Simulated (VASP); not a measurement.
**A VASP 6.6.1 single-point calculation on K₂S**

INCAR

```
ISIF = 2
NELM = 60
NSW = 0
LASPH = .TRUE.
SIGMA = 0.02
NELMIN = 8
LWAVE = .FALSE.
GGA = PE
EDIFF = 1E-7
LREAL = .FALSE.
PREC = Accurate
LCHARG = .FALSE.
NBANDS = 19
IBRION = -1
ISMEAR = -1
ENCUT = 520
```

KPOINTS

```
KPOINTS created by Atomic Simulation Environment
0
Monkhorst-Pack
6 6 6
0 0 0
```

POSCAR

```
S  K
 1.0000000000000000
     0.0000000000000000    3.5916741460999999    3.7862608029999998
     3.5916741460999999    0.0000000000000000    3.7862608029999998
     3.5916741460999999    3.5916741460999999    0.0000000000000000
 S   K
   1   2
Cartesian
  0.0000000000000000  0.0000000000000000  0.0000000000000000
  1.7958370730499997  1.7958370730499997  1.8931304014999999
  5.3875112191499985  5.3875112191499985  5.6793912044999999
```

The recommended PBE PAW datasets give the neutral cell 24 valence electrons.

Command

```
mpirun -np 1 vasp_std
```

OSZICAR

```
N       E                     dE             d eps       ncg     rms          rms(c)
DAV:   1     0.158453928452E+03    0.15845E+03   -0.10922E+04  2394   0.109E+03
DAV:   2     0.188383903465E+01   -0.15657E+03   -0.15192E+03  2615   0.308E+02
DAV:   3    -0.105152937113E+02   -0.12399E+02   -0.12357E+02  4310   0.674E+01
DAV:   4    -0.108002299939E+02   -0.28494E+00   -0.28477E+00  3441   0.966E+00
DAV:   5    -0.108124496477E+02   -0.12220E-01   -0.12219E-01  3788   0.134E+00    0.549E+00
DAV:   6    -0.944571731856E+01    0.13667E+01   -0.36333E+00  3308   0.746E+00    0.503E+00
DAV:   7    -0.936280677269E+01    0.82911E-01   -0.99491E-01  3150   0.328E+00    0.365E+00
DAV:   8    -0.939350021297E+01   -0.30693E-01   -0.29021E-01  2693   0.213E+00    0.113E+00
DAV:   9    -0.937537243664E+01    0.18128E-01   -0.10161E-01  2720   0.953E-01    0.527E-01
DAV:  10    -0.938132837144E+01   -0.59559E-02   -0.12423E-02  2736   0.426E-01    0.174E-01
DAV:  11    -0.938066658722E+01    0.66178E-03   -0.61346E-03  2835   0.251E-01    0.111E-01
DAV:  12    -0.938089288836E+01   -0.22630E-03   -0.18229E-03  2816   0.128E-01    0.116E-01
DAV:  13    -0.938091676654E+01   -0.23878E-04   -0.68801E-04  2749   0.879E-02    0.189E-02
DAV:  14    -0.938091855188E+01   -0.17853E-05   -0.28925E-05  2988   0.254E-02    0.150E-02
DAV:  15    -0.938091880073E+01   -0.24885E-06   -0.49223E-06  2706   0.725E-03    0.492E-03
DAV:  16    -0.938091895825E+01   -0.15752E-06   -0.32323E-07  3004   0.239E-03    0.177E-03
DAV:  17    -0.938091901685E+01   -0.58603E-07   -0.44692E-07  2256   0.238E-03
   1 F= -.93809190E+01 E0= -.93809190E+01  d E =-.105034E-11
```

Standard output (part)

```
POSCAR found type information on POSCAR S K
 POSCAR found :  2 types and       3 ions
 LDA part: xc-table for (Slater+PW92), standard interpolation
 POSCAR, INCAR and KPOINTS ok, starting setup
 WAVECAR not read
 entering main loop
```

From OUTCAR

```
k-points           NKPTS =     63   k-points in BZ     NKDIM =     63   number of bands    NBANDS=     19

   NELECT =      24.0000    total number of electrons

   dimension x,y,z NGX =    40 NGY =   40 NGZ =   40
   dimension x,y,z NGXF=    80 NGYF=   80 NGZF=   80

  energy-cutoff  :      520.00
  volume of cell :       97.69
      direct lattice vectors                 reciprocal lattice vectors
     0.000000000  3.591674146  3.786260803    -0.139210847  0.139210847  0.132056408
     3.591674146  0.000000000  3.786260803     0.139210847 -0.139210847  0.132056408
     3.591674146  3.591674146  0.000000000     0.139210847  0.139210847 -0.132056408

 k-points in reciprocal lattice and weights: KPOINTS created by Atomic Simulation Env
   0.08333333  0.08333333  0.08333333       0.009
   0.25000000  0.08333333  0.08333333       0.019
   0.41666667  0.08333333  0.08333333       0.019
  -0.41666667  0.08333333  0.08333333       0.019
  -0.25000000  0.08333333  0.08333333       0.019
  -0.08333333  0.08333333  0.08333333       0.019
   0.25000000  0.25000000  0.08333333       0.009
   0.41666667  0.25000000  0.08333333       0.019
   ...

 E-fermi :   0.3210

 k-point     1 :       0.0833    0.0833    0.0833
  band No.  band energies     occupation
      1     -29.3789      2.00000
      2     -29.2833      2.00000
      3     -13.0269      2.00000
      4     -13.0253      2.00000
      5     -12.9001      2.00000
      6     -12.7519      2.00000
      7     -12.7182      2.00000
      8     -12.7128      2.00000
      9      -9.8424      2.00000
     10      -0.5054      2.00000
     11      -0.4402      2.00000
     12      -0.4099      2.00000
     13       2.4192      0.00000
     14       5.1534      0.00000
     15       5.3621      0.00000
     16       6.9544      0.00000
     17       7.4730      0.00000
     18       7.5985      0.00000
     19       8.2263      0.00000

 k-point     2 :       0.2500    0.0833    0.0833
  band No.  band energies     occupation
      1     -29.3707      2.00000
      2     -29.2908      2.00000
      3     -13.0468      2.00000
      4     -12.9837      2.00000
      5     -12.8780      2.00000
      6     -12.8146      2.00000
      7     -12.7720      2.00000
      8     -12.7043      2.00000
      9      -9.7668      2.00000
     10      -0.6757      2.00000
     11      -0.4064      2.00000
     12      -0.3651      2.00000
     13       3.0807      0.00000
     14       5.1395      0.00000
     15       5.4201      0.00000
     16       6.6371      0.00000
     17       7.4456      0.00000
     18       7.6231      0.00000
     19       7.7026      0.00000

 k-point     3 :       0.4167    0.0833    0.0833
  band No.  band energies     occupation
      1     -29.3516      2.00000
      2     -29.3087      2.00000
      3     -13.0449      2.00000
      4     -12.9256      2.00000
      5     -12.8964      2.00000
      6     -12.8435      2.00000
      7     -12.8351      2.00000
      8     -12.7472      2.00000
      9      -9.6600      2.00000
     10      -0.8064      2.00000
     11      -0.3585      2.00000
     12      -0.3005      2.00000
     13       4.0122      0.00000
     14       5.1964      0.00000
     15       5.5374      0.00000
     16       6.0727      0.00000
     17       7.3004      0.00000
     18       7.3818      0.00000
     19       7.5133      0.00000

 ...

  Total        1.0616711      1.0616711      0.2714599      0.0000000      0.0000000      0.0000000
  in kB       17.4127027     17.4127027      4.4522735      0.0000000      0.0000000      0.0000000
  external PRESSURE =      13.0925596 kB  Pullay stress =       0.0000000 kB

 POSITION                                       TOTAL-FORCE (eV/Angst)
 -----------------------------------------------------------------------------------
      0.00000      0.00000      0.00000        -0.000000      0.000000     -0.000000
      1.79584      1.79584      1.89313         0.000000      0.000000      0.000000
      5.38751      5.38751      5.67939        -0.000000     -0.000000      0.000000
 -----------------------------------------------------------------------------------
    total drift:                               -0.000000     -0.000000      0.000000

  FREE ENERGIE OF THE ION-ELECTRON SYSTEM (eV)
  ---------------------------------------------------
  free  energy   TOTEN  =        -9.3809190169 eV

  energy  without entropy=       -9.3809190169  energy(sigma->0) =       -9.38091902
```

It converged. Results: gap between bands v and c on the k mesh 2.59 eV; least direct gap on the k mesh 2.83 eV; pressure 1.3 GPa. Band v is the last that the valence electrons fill when counted band by band, and c is the next.

The shifted mesh misses Γ, so a band edge there is missed.

On sound settings PBE gives a gap of 2.43 eV on its mesh and a pressure of 1.3 GPa for the intended cell.

The run took about 1.9 min on one core of a shared host (Intel Xeon Platinum 8488C) and held 0.28 GiB at most.
